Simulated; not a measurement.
**Energy ranking of WSe₃ structures**

These are results of DFT PBE, scalar-relativistic, plane waves, PAW, not measurements. All cells share a 420 eV cutoff and Γ-centred k meshes spaced at most about 0.3 Å⁻¹ (about 0.25 or finer for metals, 2π included). No spin polarisation.

Energies over the elements count from the elements' standard structures at the same level, with no fitted energy shifts.

These are static total energies at zero pressure. Only the structures computed here compete, so a lower one can exist. The k mesh leaves some 4 meV/atom of noise in the energy of each metallic cell. No dispersion correction is applied, so the spacing and binding between layers, chains or molecules are poorly described (Pmmn, P4/mmm at 24.3 Å³/atom, P4/nmm, P4/mmm at 23.8 Å³/atom), and this can change margins and order among such cells. Spin–orbit coupling, which can matter for W, is left out. The zero gap of P4/nmm, Pm-3m may come from the functional, which often closes small gaps. The reference form of Se is held partly by dispersion forces, which this level lacks.

Invented guesses were relaxed alike, and ends that match in structure were merged. ΔE counts from the first row. Coordination counts Se atoms around W (those within 1.25 times the shortest such distance or 1.15 times the sum of covalent radii; a plus sign parts nearer from farther groups). The ends were matched against large subsets of the Crystallography Open Database and the Materials Project, so a missing match doesn't prove that a structure is unreported.

| # | reached from | type and space group | atoms | Å³/atom | coordination | ΔE (meV/atom) | gap on mesh (eV) | in databases |
| --- | --- | --- | --- | --- | --- | --- | --- | --- |
| 1 | InAu3 type (Pmmn) | Pmmn (No. 59) | 8 | 25.7 | W 8 | 0 | 0.00 | no match |
| 2 | random cell | P4/mmm (No. 123) | 4 | 24.3 | W 8 | 294 | 0.00 | no match |
| 3 | WO3 type (P4/nmm) | P4/nmm (No. 129) | 8 | 38.0 | W 5 | 389 | 0.00 | no match |
| 4 | a known structure type | ReO3, Pm-3m (No. 221) | 4 | 30.2 | W 6 | 455 | 0.00 | - |
| 5 | AgTe3 type (P4/mmm) | P4/mmm (No. 123) | 4 | 23.8 | W 2 | 635 | 0.00 | no match |
| 6 | Na3P type (P6_3/mmc) | anti-Na3As, P6_3/mmc (No. 194) | 8 | 19.0 | W 5+6 | 644 | 0.00 | no match |
| 7 | TiAl3 (D0_22) type (I4/mmm), changed on relaxing | BiF3 (D0_3), Fm-3m (No. 225) | 4 | 17.5 | W 8+6 | 901 | 0.00 | no match |

The lowest: Space group Pmmn (No. 59), orthorhombic, a = 3.324 Å, b = 7.857 Å, c = 7.875 Å. W has 8 Se at 2.56–2.69 Å and 2 W at 3.32 Å; around Se on a site of symmetry mm2 lie 2 W at 2.56 Å and 6 Se at 3.14–3.32 Å; around Se on a site of symmetry m lie 3 W at 2.65–2.69 Å, 1 Se at 2.87 Å and 6 Se at 3.14–3.32 Å. Its energy over the elements is −0.25 eV/atom. A negative formation energy is needed for stability but isn't enough: competing phases decide. An observed structure of this formula, if there is one, may be missing.

```
W Se
1.0
     3.32388    0.00000    0.00000
     0.00000    7.85740    0.00000
     0.00000    0.00000    7.87485
W Se
2 6
Direct
  0.50000 0.50000 0.52918
  0.00000 0.00000 0.47082
  0.00000 0.50000 0.77573
  0.50000 0.00000 0.22427
  0.00000 0.68273 0.34182
  0.50000 0.81727 0.65818
  0.00000 0.31727 0.34182
  0.50000 0.18274 0.65818
```

The second: Space group P4/mmm (No. 123), tetragonal, a = 3.026 Å, c = 10.624 Å. Around W lie 8 Se at 2.66 Å and 4 W at 3.03 Å; around Se on a site of symmetry 4mm lie 4 W at 2.66 Å and 5 Se at 3.03–3.15 Å; Se on a site of symmetry 4/mmm has 4 Se at 3.03 Å. Counting Se atoms around W, the first and the second both have W 8. Cells relaxed within their symmetry can be saddle points.

```cif
data_structure
_symmetry_space_group_name_H-M 'P4/mmm'
_symmetry_Int_Tables_number 123
_cell_length_a 3.0257
_cell_length_b 3.0257
_cell_length_c 10.6243
_cell_angle_alpha 90.000
_cell_angle_beta 90.000
_cell_angle_gamma 90.000
_cell_volume 97.26
loop_
_atom_site_label
_atom_site_type_symbol
_atom_site_symmetry_multiplicity
_atom_site_Wyckoff_symbol
_atom_site_fract_x
_atom_site_fract_y
_atom_site_fract_z
_atom_site_occupancy
W1 W 1 d 0.50000 0.50000 0.50000 1
Se1 Se 2 g 0.00000 0.00000 0.35154 1
Se2 Se 1 a 0.00000 0.00000 0.00000 1
```

Some structure types and database cells were kept out of the candidates from the start, so a known form may be missing.

The favoured Pmmn cell combines eight W–Se contacts with a Se–Se contact of 2.87 Å, well beyond a normal single bond. This recalls the trichalcogenides of the group 4 metals, where chalcogen pairs sit beside isolated anions. Tungsten has two more valence electrons, and these probably enter the Se–Se σ* states in part, stretching the pair and leaving the formal oxidation state of W between +4 and +6.

Coordination number alone doesn't set the order: the second cell also has W 8, yet lies 294 meV/atom higher. Part of its selenium forms a square net with contacts of 3.03 Å, a poor substitute for the two-coordinate covalent bonding of neutral Se. The ReO3 type imposes linear W–Se–W bridges, whereas selenium's directional p bonding favours bent ones. The two densest cells are the highest in energy, which suggests that close packing crowds filled Se shells without enough W–Se bonding in return. The negative formation energy doesn't show that WSe₃ resists decomposition into WSe₂ and selenium.
